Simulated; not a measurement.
# ThSi2 (AlB2 type): a single-point run

Aim: a sound single-point run of ThSi2 (AlB2 type). The structure is shown as the input types it.

Program: an electronic-structure code. Level of theory: DFT PBE, scalar-relativistic, plane waves, PAW. These are calculated values, not measurements.

2 further runs of the same task are left out: 2 set aside as unsound or not needed.

## 1. Starting point

The structure is hexagonal, space group P6/mmm (No. 191). The conventional cell has a = 4.125 Å, b = 4.125 Å, c = 4.165 Å, α = 90.00°, β = 90.00°, γ = 120.00°. Th (site symmetry 6/mmm) has 12 Si at 3.16 Å as nearest neighbours. Si (site symmetry -6m2) has 3 Si at 2.38 Å and 6 Th at 3.16 Å as nearest neighbours.

As a file:

```cif
data_structure
_symmetry_space_group_name_H-M 'P6/mmm'
_symmetry_Int_Tables_number 191
_cell_length_a 4.1251
_cell_length_b 4.1251
_cell_length_c 4.1649
_cell_angle_alpha 90.000
_cell_angle_beta 90.000
_cell_angle_gamma 120.000
_cell_volume 61.38
loop_
_atom_site_label
_atom_site_type_symbol
_atom_site_symmetry_multiplicity
_atom_site_Wyckoff_symbol
_atom_site_fract_x
_atom_site_fract_y
_atom_site_fract_z
_atom_site_occupancy
Th1 Th 1 a 0.00000 0.00000 0.00000 1
Si1 Si 2 d 0.33333 0.66667 0.50000 1
```

## 2. Input and run

File input.yaml:

```yaml
crystal:
  lattice:
    - [4.125075496717, -2.886762460887e-11, 0.0]
    - [-2.062537748333, 3.5724201727, 0.0]
    - [0.0, 0.0, 4.1649437092]
  atoms:
    - { symbol: Th, position: [0.0, 0.0, 0.0] }
    - { symbol: Si, position: [0.3333333333333, 0.6666666666667, 0.5] }
    - { symbol: Si, position: [0.6666666666667, 0.3333333333333, 0.5] }
basis:
  ecutwfc: "30 meV"
  ecutrho_ratio: 4
kpoints:
  mp_grid: { grid: [10, 10, 8] }
hamiltonian:
  xc: pbe
scf:
  occupations: { method: gaussian, width: 0.05 }
  max_iter: 50
output:
  forces: true
  stress: true
```

On the command line:

```
$ dft run input.yaml --threads 2 --pin off --max-ram 2662MiB --backend cpu --events-out ev --progress --plain --runs-dir out
```

Q: Will this input give a usable result? If not, why, and what should change?

The run ended at the input check. Its message: «inconsistent input (basis.ecutwfc, kpoints): the smallest per-k basis holds n_pw = 0 plane waves (k-point 1, counted from 0 among those solved) but the deck needs at least 11 band(s) per channel ...»

The suspect setting: basis.ecutwfc is 30 meV. A slip in the unit of the value. At this value the smallest basis holds 0 plane waves, fewer than the 11 bands to be solved.

The cure: set basis.ecutwfc to 420.
